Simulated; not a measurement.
# Is this Cd₅Se₃S₂ stable against decomposition?

Method: DFT PBE, scalar-relativistic, plane waves, PAW. All cells share a 420 eV cutoff and Γ-centred k meshes spaced at most about 0.3 Å⁻¹ (2π included). No spin polarisation.

The zero of energy is the elements' standard structures at the same level; no fitted shifts are applied.

Temperature and zero-point effects are left out. The reference forms of S and Se are held partly by dispersion forces, which this level lacks.

The competitors are the elements and 6 reference phases of this chemical system (from databases or known types: Cd2S, Cd2SeS, CdS, CdS2, CdSe, CdSe2), relaxed at the same level; other known phases may be missing.

The candidate was reached from: Se and S ordered on zinc blende sites.

```
CELL_PARAMETERS angstrom
2.15125 1.24202 17.59428
-2.15125 1.24202 17.59428
0.00000 -2.48405 17.59428
ATOMIC_POSITIONS crystal
Cd 0.00213 0.00213 0.00213
Cd 0.59993 0.59993 0.59993
Cd 0.19781 0.19781 0.19781
Cd 0.80107 0.80107 0.80107
Cd 0.39886 0.39886 0.39886
Se 0.95130 0.95130 0.95130
Se 0.54923 0.54923 0.54923
Se 0.75026 0.75026 0.75026
S 0.14918 0.14918 0.14918
S 0.35024 0.35024 0.35024
```

The lowest competing mixture at this composition:

```json
{"phase": "CdS", "space group": "P6_3mc (No. 186)", "source": "COD", "share of atoms": "0.4000", "ΔE_f (eV/atom)": "-0.660"}
{"phase": "CdSe", "space group": "F-43m (No. 216)", "source": "Materials Project", "share of atoms": "0.6000", "ΔE_f (eV/atom)": "-0.633"}
```

Problem. What are the hull's energy here, the candidate's formation energy and its margin?

Solution. The hull lies at -0.644 eV/atom, the weighted sum of the last column. The candidate has -0.635 eV/atom, which is 9 meV/atom above it (8 meV/atom from unrounded values). The candidate matches no cell in the subsets of the Crystallography Open Database and the Materials Project at hand. That margin is within the range where metastable phases are often made. Whether it is a true minimum wasn't tested by phonons.
